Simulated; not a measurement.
**What a trial cell of CdSe4 relaxes into**

The calculation used an electronic-structure code, DFT PBE, scalar-relativistic, plane waves, PAW. Cutoff 420 eV, Gaussian smearing, Γ-centred meshes. Cell and atoms relax first on a coarse mesh, the cell is then made exact in the group found at 0.06 to 0.08 Å, and last on a converged mesh; the steps can't lower the symmetry of their start. No spin polarisation.

The guess for CdSe4 was made by a generator: random cell by space group and Wyckoff sites (I4/mmm, No. 139). Its size is a rough estimate.

```xyz
5
Lattice="-2.9091 2.9091 4.9937 2.9091 -2.9091 4.9937 2.9091 2.9091 -4.9937" Properties=species:S:1:pos:R:3 pbc="T T T"
Cd    0.0000    0.0000    4.9937
Se    2.9091    0.0000    3.5527
Se    0.0000    2.9091    3.5527
Se    0.0000    2.9091    1.4410
Se    2.9091    0.0000    1.4410
```

The zero of energy is the elements' standard structures at the same level; no fitted shifts are applied.

Q: Which structure results?

A: The symmetry stays I4/mmm (No. 139). The volume per atom shrinks by 17.7 %, from 33.8 to 27.8 Å³. The shortest distance goes from 2.11 Å (Se–Se) to 2.27 Å (Se–Se). The ratio c/a of the conventional cell changes by a factor of 1.26. Conventional cell: a = 5.050 Å, c = 10.910 Å. Cd has 8 Se at 2.99 Å; around Se lie 1 Se at 2.27 Å and 2 Cd at 2.99 Å.

```cif
data_structure
_symmetry_space_group_name_H-M 'P 1'
_symmetry_Int_Tables_number 1
_cell_length_a 6.5199
_cell_length_b 6.5199
_cell_length_c 6.5199
_cell_angle_alpha 134.430
_cell_angle_beta 134.430
_cell_angle_gamma 66.418
_cell_volume 139.12
loop_
_atom_site_label
_atom_site_type_symbol
_atom_site_fract_x
_atom_site_fract_y
_atom_site_fract_z
_atom_site_occupancy
Cd1 Cd 0.50000 0.50000 0.00000 1
Se1 Se 0.35403 0.85403 0.50000 1
Se2 Se 0.85403 0.35403 0.50000 1
Se3 Se 0.64597 0.14597 0.50000 1
Se4 Se 0.14597 0.64597 0.50000 1
```

Q: How does it come out in energy, and is it a metal?

A:

* Formation energy: +0.04 eV/atom
* Gap on the 8×8×8 mesh of the 5-atom cell: 0 eV (a metal)

The separate elements lie lower, so it is unstable against them.

The last run used Gaussian smearing of 0.10 eV. The reference form of Se is held partly by dispersion forces, which this level lacks. Symmetry constrained the relaxation, so the result can be a saddle point. Another cell of the same search, in P1, lies 113 meV/atom lower, so this cell isn't the stable form at this level.

Time and hardware: 3 of the runs behind this (PBE cell relaxation; inputs of 5 to 10 atoms) took 13 s to 6.6 min of wall time each, on one thread of AMD EPYC 9R45 (Zen 5). Launch command: `dft run input.yaml --threads 1 --pin off --max-ram 2560MiB --backend cpu --events-out ev --progress --plain --runs-dir out`. The hosts were shared with other jobs. The program was a development build.
